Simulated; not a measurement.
The calculation used an electronic-structure code, DFT PBE, scalar-relativistic, plane waves, PAW. Settings: cutoff 420 eV, Γ-centred meshes spaced at most about 0.3 Å⁻¹, and about 0.25 Å⁻¹ or finer for metals (2π included), Gaussian smearing. No spin polarisation.

Temperature and zero-point effects are left out.

Two relaxed structures of TiSi₂N₃:

A.

```xyz
6
Lattice="5.4866 -1.4533 0.0000 5.4866 1.4533 0.0000 -0.7825 0.0000 3.7319" Properties=species:S:1:pos:R:3 pbc="T T T"
Ti    5.3282    0.0000    1.7384
Si    1.6529    0.0000    0.4519
Si    8.5521    0.0000    2.5894
N    10.0612    0.0000    3.4362
N     3.1664    0.0000    1.6100
N     6.9138    0.0000    3.2360
```

B.

```xyz
6
Lattice="2.8098 0.0000 0.0000 -1.4049 2.4334 0.0000 0.0000 0.0000 7.7018" Properties=species:S:1:pos:R:3 pbc="T T T"
Ti    0.0000    0.0000    3.8509
Si    1.4049    0.8111    6.4407
Si    0.0000    1.6222    1.2611
N     0.0000    1.6222    5.5619
N     1.4049    0.8111    2.1399
N     0.0000    0.0000    0.0000
```

**Question.** Which is lower in energy, and by how much?

**Answer.** A is lower, by 192 meV/atom. A has space group Cm (No. 8), 9.9 Å³/atom and no gap on its mesh; B has Ti and Si ordered on rock salt sites, space group P-3m1 (No. 164), 8.8 Å³/atom and no gap. Counting N atoms around Si and Ti (those within 1.25 times the shortest such distance or 1.15 times the sum of covalent radii; a plus sign parts nearer from farther groups), A has Ti 6, Si 4 and B has Ti 6, Si 3+3. The lower one is the more open, so pressure narrows the difference. In A, Ti has 2 N at 2.17–2.18 Å, 2 N at 2.36 Å, 2 N at 2.50 Å, 2 Si at 2.65 Å, 2 Si at 2.82 Å and 2 Ti at 2.91 Å; Si on its first site is surrounded by 4 N at 1.82–1.93 Å and 2 Ti at 2.65 Å; N on its first site has 1 Si at 1.73 Å, 1 Si at 1.93 Å, 2 Ti at 2.36 Å and 2 Ti at 2.50 Å; 3 more sites not described. In B, Ti has 6 N at 2.36 Å and 6 Ti at 2.81 Å; around Si lie 3 N at 1.85 Å and 3 N at 2.05 Å; around N on a site of symmetry 3m lie 3 Si at 1.85 Å and 3 Ti at 2.36 Å; 1 more site not described. Origin: A, invented, then shaken at random and relaxed again; B, invented.

A magnetic state wasn't ruled out in cells without spin, among them Cm. Cells relaxed within their symmetry can be saddle points.
